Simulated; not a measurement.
**AcP (zincblende structure)**

The computed numbers are results of PBE, scalar-relativistic (no spin polarisation) in a plane-wave PAW code at 600 eV, Γ-centred 10×10×10 mesh, 0.05 eV Gaussian smearing; PAW files: the program's generated set soft_2.

```cif
data_structure
_symmetry_space_group_name_H-M 'P 1'
_symmetry_Int_Tables_number 1
_cell_length_a 4.8560
_cell_length_b 4.8560
_cell_length_c 4.8560
_cell_angle_alpha 60.000
_cell_angle_beta 60.000
_cell_angle_gamma 60.000
_cell_volume 80.97
loop_
_atom_site_label
_atom_site_type_symbol
_atom_site_fract_x
_atom_site_fract_y
_atom_site_fract_z
_atom_site_occupancy
Ac1 Ac 0.00000 0.00000 0.00000 1
P1 P 0.25000 0.25000 0.25000 1
```

The start was a prototype's sites filled with these elements, not a measured cell.

The geometry was relaxed with PBE and stays fixed; the gap of the first row includes a band path, the others are on their meshes. A negative pressure means that the level wants a smaller cell.

```json
{"level": "PBE", "k-mesh": "10×10×10", "gap (eV)": "1.31", "P (GPa)": "0.0", "f electrons (Löwdin)": "0.36", "rough cost (core-min)": "–"}
```

Problem. One more run on this cell gave a gap of 1.09 eV, a pressure of -2.4 GPa. Which level was it?
A. PBE with spin–orbit coupling (10×10×10)
B. LDA (10×10×10)
C. r²SCAN (10×10×10)
D. PBEsol (10×10×10)

Solution. B.

Problem. One more run on this cell gave a gap of 1.16 eV, a pressure of -0.2 GPa. Which level was it?
A. PBEsol (10×10×10)
B. r²SCAN (10×10×10)
C. LDA (10×10×10)
D. PBE with spin–orbit coupling (10×10×10)

Solution. D.

The levels offered and not asked for:
| level | k-mesh | gap (eV) | P (GPa) | f electrons (Löwdin) | rough cost (core-min) |
| --- | --- | --- | --- | --- | --- |
| PBEsol | 10×10×10 | 1.18 | -1.5 | 0.36 | 0.26 |
| r²SCAN | 10×10×10 | 1.67 | 0.2 | 0.36 | 0.5 |

**Why the levels differ.**

To first order a pressure P at this geometry moves the equilibrium volume by ΔV/V ≈ P/B0, with B0 = 42 GPa from PBE's equation of state: PBE with spin–orbit coupling −0.25/42.3 = −0.6 %, about 40.2 Å³/atom; r²SCAN 0.17/42.3 = +0.4 %, about 40.6 Å³/atom; PBEsol −1.49/42.3 = −3.5 %, about 39.1 Å³/atom; LDA −2.35/42.3 = −5.6 %, about 38.2 Å³/atom (from 40.48). These are estimates, not relaxations.

The pressures rise from LDA over PBEsol to PBE. The gradient terms favour an uneven density and so weaken the binding; PBEsol's are smaller than PBE's, and LDA has none.

Spin–orbit coupling narrows the gap on the mesh by 0.15 eV: it mixes and splits the levels near the band edges, and the outer parts move into the gap.

Kohn–Sham gaps of semilocal functionals lie under measured ones, often by a third or more.

Pressures are a third of the stress tensor's trace; costs are rough, on shared cores.
